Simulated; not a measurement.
Tubes are rolled from the relaxed GaAs monolayer (P3m1, bond 2.41 Å, gap on the mesh 1.12 eV), with Ga inside where it is buckled; atoms and period are relaxed, and energies count from the flat sheet.

The calculation used DFT PBE, scalar-relativistic, plane waves, PAW.

Settings: cutoff 420 eV, Γ-centred mesh 1×1×12 on the computed 16-atom cell, Gaussian smearing of 0.05 eV; no spin polarisation.

Start ((4,4)):

```xyz
16
Lattice="17.7000 0.0000 0.0000 0.0000 18.0000 0.0000 0.0000 0.0000 4.0435" Properties=species:S:1:pos:R:3 pbc="T T T"
Ga   12.8768   10.0790    2.0218
Ga   10.9344   12.6103    4.0435
Ga    7.7710   13.0268    2.0218
Ga    5.2397   11.0844    0.0000
Ga    4.8232    7.9210    2.0218
Ga    6.7656    5.3897    4.0435
Ga    9.9290    4.9732    2.0218
Ga   12.4603    6.9156    4.0435
As   12.9622   11.3742    4.0435
As   10.0790   13.5866    2.0218
As    6.4758   13.1122    4.0435
As    4.2634   10.2290    2.0218
As    4.7378    6.6258    4.0435
As    7.6210    4.4134    2.0218
As   11.2242    4.8878    4.0435
As   13.4366    7.7710    2.0218
```

Question: Relax it.

Answer: The free energy falls by 15 meV/atom.

- excess energy (meV/atom): -82.1
- period (Å): 3.975
- mean diameter (Å): 9.08
- gap on the mesh (eV): 1.33
- highest filled level or Fermi level under vacuum (eV): 5.18

Relaxed structure:
```
CELL_PARAMETERS angstrom
17.70000 0.00000 0.00000
0.00000 18.00000 0.00000
0.00000 0.00000 3.97493
ATOMIC_POSITIONS crystal
Ga 0.72956 0.55860 0.50000
Ga 0.62018 0.70105 0.00000
Ga 0.44040 0.72574 0.50000
Ga 0.29554 0.61818 0.00000
Ga 0.27044 0.44140 0.50000
Ga 0.37982 0.29895 0.00000
Ga 0.55960 0.27426 0.50000
Ga 0.70446 0.38182 0.00000
As 0.73897 0.63539 0.00000
As 0.57162 0.76189 0.50000
As 0.36231 0.73499 0.00000
As 0.23367 0.57043 0.50000
As 0.26103 0.36461 0.00000
As 0.42838 0.23811 0.50000
As 0.63769 0.26501 0.00000
As 0.76633 0.42957 0.50000
```

It took 3.8 min on 4 threads of Arm Neoverse V1 (shared host), peak memory 4.1 GiB.